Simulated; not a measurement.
## 39K NMR of the central transition in K2ZrO3

Cell: a structure deposited in the COD whose atoms were relaxed with PBE, the cell held.

Space group Pnma (No. 62); a = 5.9300, b = 10.4800, c = 7.0300 Å.

| site | Wyckoff | site symmetry | x | y | z |
| --- | --- | --- | --- | --- | --- |
| K | 8d | 1 | 0.2652 | 0.5858 | 0.1138 |
| Zr | 4c | .m. | 0.2790 | 0.2500 | 0.1596 |
| O13 | 4c | .m. | 0.1613 | 0.7500 | 0.3923 |
| O17 | 8d | 1 | 0.0171 | 0.1212 | 0.2306 |

One atom of each set is listed.

The numbers come from a DFT calculation (r2SCAN, plane waves and PAW, scalar-relativistic, 500 eV cutoff, Γ-centred 4×3×4 k-points, Fermi–Dirac smearing 0.02 eV).

39K has I = 3/2 and Q = 60.30 mb (Pyykkö 2018); at 7.05 T its Larmor frequency is ν₀ = 14.0 MHz. Only the quadrupole interaction is simulated: positions count from each site's isotropic chemical shift, and J coupling is left out, as are shift anisotropy and dipolar coupling, which fast spinning averages.

Simulated pattern of one K site (fast magic-angle spinning, Gaussian broadening 1 kHz):

offset (kHz), height and a bar:
```
   -23.23          0 
   -22.64          1 
   -22.04          5 #
   -21.45          8 ##
   -20.85          9 ###
   -20.25          9 ###
   -19.66          9 ###
   -19.06          9 ###
   -18.47          9 ###
   -17.87         10 ###
   -17.28         10 ###
   -16.68         13 ####
   -16.09         25 #######
   -15.49         37 ###########
   -14.89         42 #############
   -14.30         46 ##############
   -13.70         54 ################
   -13.11         71 #####################
   -12.51         94 ############################
   -11.92         91 ###########################
   -11.32         76 #######################
   -10.73         69 #####################
   -10.13         66 ####################
    -9.54         64 ###################
    -8.94         64 ###################
    -8.34         65 ####################
    -7.75         68 ####################
    -7.15         72 ######################
    -6.56         81 ########################
    -5.96         96 #############################
    -5.37        100 ##############################
    -4.77         84 #########################
    -4.18         71 #####################
    -3.58         64 ###################
    -2.98         58 ##################
    -2.39         54 ################
    -1.79         43 #############
    -1.20         19 ######
    -0.60          3 #
    -0.01          0
```

Question: Which |C_Q| and η does the pattern imply?

Answer: The pattern spans 20.8 kHz before broadening and its centre of gravity is at -9.01 kHz, which fixes P_Q; the places of the horns and steps fix η. That gives P_Q = 2.25 MHz, |C_Q| = 2.21 MHz and η = 0.34. The sign of C_Q can't be read from the pattern.

Run time: the run behind this (24 atoms in its input) took 5.2 min of wall time on one thread of Arm Neoverse N1, with a peak memory of 1.8 GiB. Command: `dft run input.yaml --threads 1 --pin off --max-ram 3072MiB --backend cpu --events-out ev --progress --plain --runs-dir out`. The host was shared with other jobs. The program was a development build.
